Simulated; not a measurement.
## Two states of YbIn$_{5}$Co

```
Yb In Co
1.0
     4.61182    0.15892    0.03599
     0.15892    4.42943    0.13323
     0.05868    0.21722    7.69061
Yb In Co
1 5 1
Cartesian
  0.2120 4.3206 0.1676
  2.2029 2.5410 7.7467
  2.4510 4.5285 2.4685
  4.6949 2.3736 2.5003
  2.4459 0.2795 5.2390
  4.6041 2.3951 5.5274
  0.1417 0.2824 4.0239
```

Method: PBE, with U = 6.11 eV and J = 0.76 eV on Co d, U = 3.98 eV and J = 0.82 eV on Yb f (all-electron-ortho-atomic projectors); PAW, plane waves to 420 eV, 4×4×3 (shifted by 0, 0, 0.5 steps) mesh, fermi-dirac occupations (width 0.1 eV), atoms fixed.

State A: Co7 up (collinear spin). State B: no moments (no spin polarisation).

**Question.** Compare the two self-consistent states.

**Answer.** State A is lower by 184.3 meV an atom at zero smearing; in free energy at this smearing B lies +183.1 meV an atom from A.

```tsv
state	free energy (meV/atom)	largest moment in a small sphere (μB)	net moment (μB/cell)	gap on mesh (eV)	pressure (GPa)	largest force (eV/Å)
A	0.0	1.77	1.69	metal	8.6	2.25
B	183.1	0.00	0.00	metal	3.5	1.84
```

Origin: a strained cell with displaced atoms, so it need not be a known compound. Caveats: the k mesh is coarse if the cell is a metal; atoms or cell far from equilibrium.

Timing: of two timed runs behind this (inputs of 7 atoms), the shorter took 28 s of wall time and the longer 4.1 min, on one thread (processor not recorded). The program was a development build.
